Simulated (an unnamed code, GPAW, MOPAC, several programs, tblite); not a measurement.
**BeTe (honeycomb monolayer) from semi-empirical methods to plane-wave DFT**

BeTe as a honeycomb monolayer, relaxed with r2SCAN in the unnamed code, was computed with several methods. In-plane lattice: a = 4.023 Å, b = 4.023 Å, γ = 120.0°; thickness between the outer nuclei 0.00 Å. Be has 3 Te at 2.32 Å; Te has 3 Be at 2.32 Å. Spin-unpolarised throughout. Whether this structure exists isn't addressed.

```
Be Te
1.0
     4.02293    0.00000    0.00000
    -2.01147    3.48396    0.00000
     0.00000    0.00000   24.60000
Be Te
1 1
Direct
  0.33333 0.66667 0.33329
  0.66667 0.33333 0.33338
```
Periodic in the plane only; c spans the vacuum.

Gaps and times are for a single point on this cell. Times are rough, from shared hosts (Arm Neoverse V2), and each method has its own mesh and cell size. PM6 (MOPAC), PM7 (MOPAC), GFN1-xTB (tblite), GFN2-xTB (tblite) treat a cluster of cells at its zone centre, which samples few k points: where these miss a band edge, the gap comes out too large for that reason alone. Gaps from k meshes are read at a limited set of points (mesh, symmetry points, PBE's band edges), so each method's own least gap may be somewhat smaller. xTB and the PM methods were fitted mostly to molecules, and can miss a solid's gap by electronvolts. Minimal bases can be far off for gaps. GLLB-SC's gap includes the derivative discontinuity. d marks a direct gap, i an indirect one (no mark: not told apart), a dash a value that wasn't computed or didn't pass its checks.

```csv
method,kind,gap (eV),atoms computed,processor time
PM7 (MOPAC),semi-empirical,11.54,18,
PM6 (MOPAC),semi-empirical,8.76,18,
GFN1-xTB (tblite),tight binding,3.27,18,
GFN2-xTB (tblite),tight binding,3.09,18,
PBE/single zeta (GPAW),small basis,2.25 i,2,
light PBE (260 eV and a coarse mesh),light plane-wave,3.06 d,2,2.4 s
PBE,semilocal,3.05 d,2,10 s
r2SCAN,semilocal,3.59 d,2,28 s
GLLB-SC (GPAW),model potential,5.42,2,
```

Against r2SCAN (3.59 eV) and with closed or daggered gaps left aside, the nearest gap at the points sampled is that of GFN1-xTB (tblite) (-0.32 eV) and the farthest that of PM7 (MOPAC) (+7.95 eV). r2SCAN is only a yardstick of convenience: semilocal gaps usually lie below measured ones, which GLLB-SC and hybrids aim to mend.

No spin-orbit coupling is included; it can move band edges with weight on the heavy atoms by tenths of an eV.
